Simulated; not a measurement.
Level of theory: DFT PBE, scalar-relativistic, plane waves, PAW, and for the lanthanide a 4f-in-core norm-conserving potential. Settings: cutoff 690 eV, Γ-centred meshes spaced at most about 0.3 Å⁻¹, and about 0.25 Å⁻¹ or finer for metals (2π included), Gaussian smearing. No spin polarisation in the final relaxations.

Temperature and zero-point effects are left out. All come from trial cells, and lower structures may exist.

Task: Which of these relaxed structures of HoAs is the lowest in energy?
A.

```xyz
2
Lattice="2.1803 -2.8374 0.0000 2.1803 2.8374 0.0000 0.0000 0.0000 3.7304" Properties=species:S:1:pos:R:3 pbc="T T T"
Ho    2.1803    0.0000    1.8652
As    0.0000    0.0000    0.0000
```

B.

```xyz
2
Lattice="3.5499 0.0000 0.0000 0.0000 3.5499 0.0000 0.0000 0.0000 3.5499" Properties=species:S:1:pos:R:3 pbc="T T T"
Ho    0.0000    0.0000    0.0000
As    1.7750    1.7750    1.7750
```

C.

```xyz
2
Lattice="0.0000 2.8936 2.8936 2.8936 0.0000 2.8936 2.8936 2.8936 0.0000" Properties=species:S:1:pos:R:3 pbc="T T T"
Ho    2.8936    2.8936    2.8936
As    0.0000    0.0000    0.0000
```

D.

```xyz
2
Lattice="3.9899 0.0000 0.0000 -1.9949 3.4553 0.0000 0.0000 0.0000 3.6394" Properties=species:S:1:pos:R:3 pbc="T T T"
Ho    0.0000    0.0000    1.8197
As    1.9949    1.1518    0.0000
```

Result: C. It has the rock salt type, space group Fm-3m (No. 225); the next, D, with the tungsten carbide type, space group P-6m2 (No. 187), lies 0.30 eV/atom higher. Counting As atoms around Ho (those within 1.25 times the shortest such distance or 1.15 times the sum of covalent radii, 1.27 where that leaves under three), the lowest and the next both have Ho 6.

Cells relaxed within their symmetry can be saddle points. The part of the Crystallography Open Database at hand lists HoAs in space group No. 225; sharing a group (Fm-3m) doesn't make a cell the listed structure. Some types were kept out of the candidates beforehand, so the set may lack a known form.

The lanthanide is trivalent by construction, without f bands, f moments or other valences.

Time and hardware: 4 of the runs behind this (PBE cell relaxation; inputs of 2 atoms) needed 61 s to 5.4 min of wall time each, on one thread of Arm Neoverse V1. Launch command: `dft run input.yaml --threads 1 --pin off --max-ram 2560MiB --backend cpu --events-out ev --progress --plain --runs-dir out`. The hosts were shared, so the times are rough. The program was a development build.
